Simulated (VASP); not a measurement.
# Settings for Zr: electric field gradients

Zr, P6_3/mmc (no. 194), 2 atoms in the cell. LDA, electric field gradients; PAW potentials Zr_sv (LDA set). VASP 6.6.1.

Wanted: Vzz within 0.5 V/Å²; asymmetry within 0.1.

POSCAR:
```
Zr
1.0
    3.2320000000      0.0000000000      0.0000000000
   -1.6160000000      2.7989941050      0.0000000000
    0.0000000000      0.0000000000      5.1470000000
Zr
2
Direct
    0.6666666667      0.3333333333      0.7500000000
    0.3333333333      0.6666666667      0.2500000000
```

The series start from ENCUT (eV): 350; k mesh: 19 × 19 × 11; EDIFF (eV): 1e-7; SIGMA (eV): 0.1; ALGO: Normal. Each series keeps the choices made before it, and each single choice may use up half of a tolerance.

## ENCUT (eV)

| ENCUT (eV) | Vzz, largest deviation (V/Å²) | Asymmetry, largest deviation | SCF iterations | Time (s) |
|---|---|---|---|---|
| 250 | 0.29 | 0.00 | 12 | 12 |
| 300 | 0.24 | 0.00 | 12 | 14 |
| 350 | 0.08 | 0.00 | 13 | 18 |
| 400 | 0.03 | 0.00 | 12 | 18 |
| 500 | 0.00 | 0.00 | 13 | 22 |
| 600 (reference) | 0.00 | 0.00 | 13 | 42 |

Chosen: 300, the loosest value from which every tighter one stays within half of the tolerance.

## k mesh

| k mesh | Vzz, largest deviation (V/Å²) | Asymmetry, largest deviation | SCF iterations | Time (s) |
|---|---|---|---|---|
| 9 × 9 × 5 | 1.69 | 0.00 | 12 | 3.3 |
| 11 × 11 × 6 | 1.82 | 0.00 | 12 | 4.9 |
| 14 × 14 × 8 | 1.26 | 0.00 | 12 | 8.7 |
| 17 × 17 × 9 | 1.23 | 0.00 | 12 | 12 |
| 19 × 19 × 11 | 0.64 | 0.00 | 12 | 14 |
| 23 × 23 × 13 | 0.27 | 0.00 | 12 | 27 |
| 27 × 27 × 15 (reference) | 0.00 | 0.00 | 12 | 39 |

Chosen: 27 × 27 × 15; the next looser run is off by more than half of the tolerance, so convergence isn't shown beyond this value.

## EDIFF (eV)

| EDIFF (eV) | Vzz, largest deviation (V/Å²) | Asymmetry, largest deviation | SCF iterations | Time (s) |
|---|---|---|---|---|
| 0.0001 | 0.00 | 0.00 | 9 | 30 |
| 1e-5 | 0.00 | 0.00 | 11 | 35 |
| 1e-6 | 0.00 | 0.00 | 12 | 37 |
| 1e-7 | 0.00 | 0.00 | 12 | 39 |
| 1e-8 (reference) | 0.00 | 0.00 | 13 | 40 |

Chosen: 0.0001.

## SIGMA (eV)

| SIGMA (eV) | Vzz, largest deviation (V/Å²) | Asymmetry, largest deviation | SCF iterations | Time (s) |
|---|---|---|---|---|
| 0.3 | 0.33 | 0.00 | 9 | 28 |
| 0.2 | 0.00 | 0.00 | 9 | 27 |
| 0.1 | 0.19 | 0.00 | 9 | 30 |
| 0.05 (reference) | 0.00 | 0.00 | 9 | 26 |

Chosen: 0.2.

These runs use the 27 × 27 × 15 mesh, and narrower widths need denser meshes.

## ALGO

| ALGO | Vzz, largest deviation (V/Å²) | Asymmetry, largest deviation | SCF iterations | Time (s) |
|---|---|---|---|---|
| Normal | 0.00 | 0.00 | 9 | 27 |
| Fast | 0.06 | 0.00 | 12 | 36 |
| All | 0.05 | 0.00 | 14 | 35 |

Chosen: Normal; no other choice that stays within half of the tolerance saves 30 % of the time.

## All choices together

| Input | Vzz, largest deviation (V/Å²) | Asymmetry, largest deviation | Time (s) |
|---|---|---|---|
| defaults, on a 17 × 17 × 9 mesh (naive) | 1.52 | 0.04 | 3.2 |
| chosen settings | 0.25 | 0.00 | 27 |
| reference settings throughout | 0.00 | 0.00 | 105 |

The chosen settings stay within the tolerance of the reference run, but the reference itself isn't shown to be converged in: k mesh.

Values of the reference run: Vzz: 42.54, 42.54 V/A^2; Asymmetry: 0, 0.

## The input

INCAR:
```
GGA = CA ; PREC = Accurate
ENCUT = 300 ; EDIFF = 1E-4
LREAL = F ; LASPH = T
ALGO = Normal ; NELM = 120
LWAVE = F ; LCHARG = F
ISMEAR = 1 ; SIGMA = 0.2
LEFG = T ; QUAD_EFG = -176
KPAR = 2
```

KPOINTS:
```
Automatic mesh
0
Gamma
  27 27 15
  0 0 0
```

Commands:
```
cat potpaw_LDA.64/Zr_sv/POTCAR > POTCAR
mpirun -np 2 vasp_std > vasp.out
```

The chosen input took VASP 6.6.1 27 s on 2 cores (Intel Xeon 6975P-C (Granite Rapids)), a shared host.

## An input that fails: one k point for a small cell

It runs to its end, but against the unchanged starting input it is off by 194.58 V/Å² in the Vzz, 0.00 in the asymmetry.

k mesh: 19 × 19 × 11 becomes 1 × 1 × 1.

Changes against the starting input:
```
- KPAR = 2
```
